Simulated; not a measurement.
**LaN (WC type): other levels of theory at one geometry**

How much do the gap and the pressure of LaN (WC type) depend on the functional and spin–orbit coupling? This structure was made by substitution into a known type, so it needn't be the compound's stable form.

Program: an electronic-structure code. Level of theory: DFT at several levels, plane waves, PAW. These are calculated values, not measurements.

1 further run of the same task is left out (it didn't finish). Runs told in other sessions of the task aren't counted.

## Step 1: The starting structure

It takes space group P-6m2 (No. 187, hexagonal). The conventional cell has a = 3.567 Å, b = 3.567 Å, c = 3.248 Å, α = 90.00°, β = 90.00°, γ = 120.00°. La (site symmetry -6m2) has 6 N at 2.62 Å in its first shell of neighbours. Around N (site symmetry -6m2) lie 6 La at 2.62 Å.

Structure file:

```
La N
1.0
     3.56703    0.00000    0.00000
    -1.78352    3.08914    0.00000
     0.00000    0.00000    3.24760
La N
1 1
Direct
  0.00000 0.00000 0.00000
  0.66667 0.33333 0.50000
```

This cell comes from an earlier session at PBE: 17.893 Å³/atom at 0.01 GPa, on a 12×12×10 mesh, a metal on this mesh.

Levels to run: PBE+SOC; r²SCAN; PBEsol; LDA. Hardware: 2 threads of Arm Neoverse V2, shared host.

## Step 2: PBE+SOC

input.yaml reads:

```yaml
crystal:
  lattice:
    - [3.5670322374, 0.0, 0.0]
    - [-1.7835161187, 3.0891405337, 0.0]
    - [0.0, 0.0, 3.2475952311]
  atoms:
    - { symbol: La, position: [0.0, 0.0, 0.0] }
    - { symbol: "N", position: [0.6666666667, 0.3333333333, 0.5] }
basis:
  ecutwfc: 420
  ecutrho_ratio: 4
kpoints:
  mp_grid: { grid: [12, 12, 10] }
hamiltonian:
  xc: pbe
scf:
  occupations: { method: gaussian, width: 0.05 }
output:
  forces: true
  stress: true
  eigenvalues: true
  populations: true
  hubbard: { sites: [{ species: La, l: f }] }
  dos: { projected: true, de: 0.02 }
  write_density: true
  write_potential: true
  elf: true
  volumetric_format: npy
magnetization:
  noncollinear: true
  spin_orbit: true
```

Started as:

```
$ dft run input.yaml --threads 2 --pin off --max-ram 2662MiB --backend cpu --events-out ev --progress --plain --runs-dir out
```

After this run come: r²SCAN; PBEsol; LDA.

**Question.** What will these runs give? Wanted: for each run, pressure.

**Answer**, as computed:

| level | mesh | gap on the mesh (eV) | pressure (GPa) | time |
| --- | --- | --- | --- | --- |
| PBE | 12×12×10 | metal | 0.0 | 13 s* |
| LDA | 12×12×10 | metal | -7.3 | 2.8 s |
| PBEsol | 12×12×10 | metal | -4.5 | 3.1 s |
| PBE+SOC | 12×12×10 | metal | 0.0 | 14 s* |
| r²SCAN | 12×12×10 | metal | -0.7 | 6.4 s |

Times are on 2 threads of Arm Neoverse V2, shared host. * Includes bands or densities of states.

The pressure runs from -7.3 GPa (LDA) to 0.0 GPa (PBE); a negative pressure means that level wants a smaller cell, a positive one a larger cell. Every level gives a metal. Total energies of different levels have different zeros and can't be compared.
